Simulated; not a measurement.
# Counting bonds and constraints in disordered SiO₂

A cell of 21 atoms, a random packing after short dynamics, relaxed. Theory: DFT PBE, scalar-relativistic, plane waves, PAW.

Plane waves to 420 eV, a k mesh through Γ of 4×4×3 on the computed 21-atom cell and Gaussian smearing (0.02 eV); no spin polarisation.

```
Si O
1.0
     6.79505   -0.24819   -0.10577
    -0.27338    6.63685    0.01520
    -0.10141    0.02060    6.92618
Si O
7 14
Cartesian
  4.2934 1.7817 1.7935
  1.8335 2.7549 -0.0075
  5.3033 4.6841 2.6350
  0.4253 1.0400 4.6781
  4.2767 0.2323 4.3710
  0.2977 0.8185 1.5631
  1.6535 5.9235 6.3032
  0.4894 6.1259 5.1636
  1.3855 2.1225 5.4389
  6.4226 5.4024 1.8420
  1.9094 4.3774 6.6677
  1.5638 0.1357 0.6508
  3.6163 1.0733 3.1280
  5.6172 1.0062 4.8882
  0.7093 1.1614 3.1135
  3.2850 2.2900 0.6369
  0.6193 2.4076 0.9822
  4.4120 5.3682 3.7576
  5.4138 0.7666 1.2194
  3.3102 -0.0981 5.6209
  4.9822 3.1666 2.4129
```

Pairs within 1.2 times the summed covalent radii count as bonded, except two cations (other than C and H) that share an anion, which edge-sharing polyhedra bring close without a bond.

Q: Compare coordinations with the usual valences, and count constraints.

A:
```
element usual valence atoms × bonds found
      O              2                 14×2
     Si              4        1×3, 5×4, 1×5
```

19 of 21 atoms have their usual valence (8 − N for groups 14 to 17, three for boron, one for hydrogen), 1 have more bonds and 1 fewer. The mean coordination is 2.67 against 2.67 by the rule. 0 % of the bonds join like atoms. Each atom with r bonds brings r/2 stretching and 2r − 3 bending constraints (no bending for r = 1): 3.67 per atom against 3 degrees of freedom, so by Maxwell counting the network is stressed rigid: without a crystal's symmetry not all bonds and angles can be satisfied, which shows as spread in angles. The angle at bridging O is soft; without those 14 constraints 3.00 remain, close to the isostatic value, which is the usual reason given for silica-like glasses forming so well.

Cost: 6 runs of about 36 core-minutes in all (earlier runs that led there not counted), on Arm Neoverse V2 (shared hosts).